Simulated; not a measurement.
Predict the output of the script below (Python API).

The script, `prototypes.py`:
```python
from dataclasses import dataclass
import warnings

import dft as az
import numpy as np
import spglib


@dataclass(frozen=True)
class Settings:
    functional: str = "rpbe"
    cutoff: int = 380
    scf_tol: float = 1e-05
    kspacing: float = 0.39
    smearing: str = "cold"
    smearing_width: float = 0.05


cfg = Settings()


def reo3(first, second, a):
    return (
        az.Lattice.cubic(a)
        .space_group(221)
        .atom(first, (0, 0, 0))
        .atom(second, (0.5, 0, 0))
    )


def cu3au(A, B, a):
    return (
        az.Lattice.cubic(a)
        .space_group(221)
        .atom(A, (0, 0, 0))
        .atom(B, (0, 0.5, 0.5))
    )


def fe3al(a_site, b_site, a):
    return (
        az.Lattice.fcc(a)
        .space_group(225)
        .atom(a_site, (0, 0, 0))
        .atom(b_site, (0.5, 0.5, 0.5))
        .atom(b_site, (0.25, 0.25, 0.25))
        .primitive()
    )


def ground_state(name, crystal, relax=True):
    calc = (
        crystal.calculation()
        .functional(cfg.functional)
        .basis(cfg.cutoff)
        .mixing("anderson", preconditioner="resta")
        .scf(tolerance=cfg.scf_tol, algorithm="density_mixing")
        .kpoints(spacing=cfg.kspacing)
        .occupations(cfg.smearing, width=cfg.smearing_width)
        .stress()
        .band_table()
    )
    if relax:
        calc = calc.relax(force_tolerance=0.02, cell=True)
    return calc.run()

def bulk_modulus(name, outcome, step=0.015):
    # B = -V dP/dV from the pressures of two uniformly scaled cells, atoms held at their fractions
    pressure = []
    for factor in (1 - step, 1.0, 1 + step):
        cell = az.Crystal(lattice=az.Lattice.of(outcome.lattice.cell_ang * factor ** (1 / 3)))
        for site in outcome.report["lattice"]["sites"]:
            cell = cell.atom(site["symbol"], site["position_frac"])
        pressure.append(np.trace(ground_state(name, cell, relax=False).report["stress_gpa"]) / 3)
    slope, bend = (pressure[0] - pressure[2]) / (2 * step), abs(pressure[0] + pressure[2] - 2 * pressure[1])
    # a jump of mesh or basis between the cells shows as a kink: no modulus then
    return float(slope) if bend < 12 * step**2 * abs(slope) + 0.15 and abs(pressure[1]) < 1.5 else float("nan")


def pressure_gpa(outcome):
    return float(np.trace(outcome.report["stress_gpa"]) / 3)


def space_group(outcome):
    sites = outcome.report["lattice"]["sites"]
    kinds = sorted({site["symbol"] for site in sites})
    cell = (outcome.lattice.cell_ang, [site["position_frac"] for site in sites], [kinds.index(site["symbol"]) for site in sites])
    return spglib.get_spacegroup(cell, symprec=0.01)

warnings.simplefilter("ignore", az.DeckWarning)

phases = {}
phases["ReO3"] = reo3("Pd", "K", 5.94)
phases["Cu3Au"] = cu3au("Pd", "K", 5.45)
phases["Fe3Al"] = fe3al("Pd", "K", 8.64)

done = {}
for name, crystal in phases.items():
    done[name] = ground_state(name, crystal)
    print(f"{name}: {done[name].report['energy_sigma0_ev']:.4f} eV, {len(done[name].lattice.sites)} atoms")

energy = {name: o.report["energy_sigma0_ev"] / len(o.lattice.sites) for name, o in done.items()}
lowest = min(energy.values())
rows = [(name, len(o.lattice.sites), 1000 * (energy[name] - lowest), pressure_gpa(o), space_group(o), bulk_modulus(name, o)) for name, o in done.items()]
rows.sort(key=lambda row: row[2])
print("| phase | atoms | dE (meV/atom) | P (GPa) | space group | B (GPa) |")
print("| --- | --- | --- | --- | --- | --- |")
for row in rows:
    print(f"| {row[0]} | {row[1]:d} | {row[2]:.1f} | {row[3]:.2f} | {row[4]} | {row[5]:.0f} |")
```

```console
$ python prototypes.py
ReO3: -11606.3998 eV, 4 atoms
Cu3Au: -11606.0110 eV, 4 atoms
Fe3Al: -11606.2095 eV, 4 atoms
| phase | atoms | dE (meV/atom) | P (GPa) | space group | B (GPa) |
| --- | --- | --- | --- | --- | --- |
| ReO3 | 4 | 0.0 | 0.02 | Pm-3m (221) | 5 |
| Fe3Al | 4 | 47.6 | 0.01 | Fm-3m (225) | 7 |
| Cu3Au | 4 | 97.2 | 0.03 | Pm-3m (221) | 7 |
```

Notes:
- The settings weren't tested for convergence.
- The cutoff lies under the one recommended for these potentials.
- Under the recommended cutoff a pressure can be off by several GPa, even in sign.
- For the metals among these phases the mesh is modest: differences between phases can be off by up to 40 meV an atom.
- The program warned that this SCF threshold is loose for forces or stresses.
- Pressure is positive in compression.
- The cells are built on prototypes, so most aren't the phase found in nature. Rows bear the name of their start, and a relaxation keeps or raises the symmetry. Differences under about 40 meV an atom lie within the error of mesh and functional.
- The script silences the warnings on its input, which a real study should read.
- It ran for 53 s on 1 thread of Arm Neoverse V1, with other jobs on the host, peak memory 0.48 GiB.

(Lines on the test bed's own set-up are left out of the output.)
